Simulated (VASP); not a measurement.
A run of VASP 6.6.1 is set up as follows.

File INCAR:

```
ALGO = Normal
EDIFF = 1E-7
ENCUT = 520
ISIF = 2
ISMEAR = 0
ISPIN = 2
LASPH = True
LCHARG = True
LDAU = True
LDAUJ = 0 0
LDAUL = 2 -1
LDAUPRINT = 1
LDAUTYPE = 2
LDAUU = 3 0
LELF = True
LMAXMIX = 4
LMIXTAU = True
LORBIT = 11
LREAL = False
LVHAR = True
LWAVE = False
MAGMOM = 0.6 0
METAGGA = R2SCAN
NBANDS = 20
NELM = 80
PREC = Accurate
SIGMA = 0.05
```

The input KPOINTS:

```
k-points
0
Gamma
  6 6 6
```

The input POSCAR:

```
CuS
1.0
    0.0000000000      2.8189258500      2.8189258500
    2.8189258500      0.0000000000      2.8189258500
    2.8189258500      2.8189258500      0.0000000000
Cu S
1 1
Direct
    0.0000000000      0.0000000000      0.0000000000
    0.2500000000      0.2500000000      0.2500000000
```

Potentials or basis: VASP PAW PBE potentials, release 64 (Cu, S).

Launch:

```console
$ cat potpaw_PBE.64/Cu/POTCAR potpaw_PBE.64/S/POTCAR > POTCAR
$ mpirun -np 1 vasp_std > vasp.out
```

(1) What does it give for the band gap on the k mesh?

(2) Predict the pressure.

(3) What does it give for the net moment?

Results:

(1) none (metal or under the smearing width).

(2) -12.6 GPa.

(3) 0.46 μB per cell.

Caveat: the PAW data sets were made with another functional, which shifts forces and pressure a little; a cell with one magnetic atom can't hold antiferromagnetic order, which such compounds often take.

Timing: the r2SCAN+U single point behind this (2 atoms in its input) took 6.4 min of wall time on one MPI rank of AMD EPYC 7571. The host was shared with other jobs, which can slow a run.
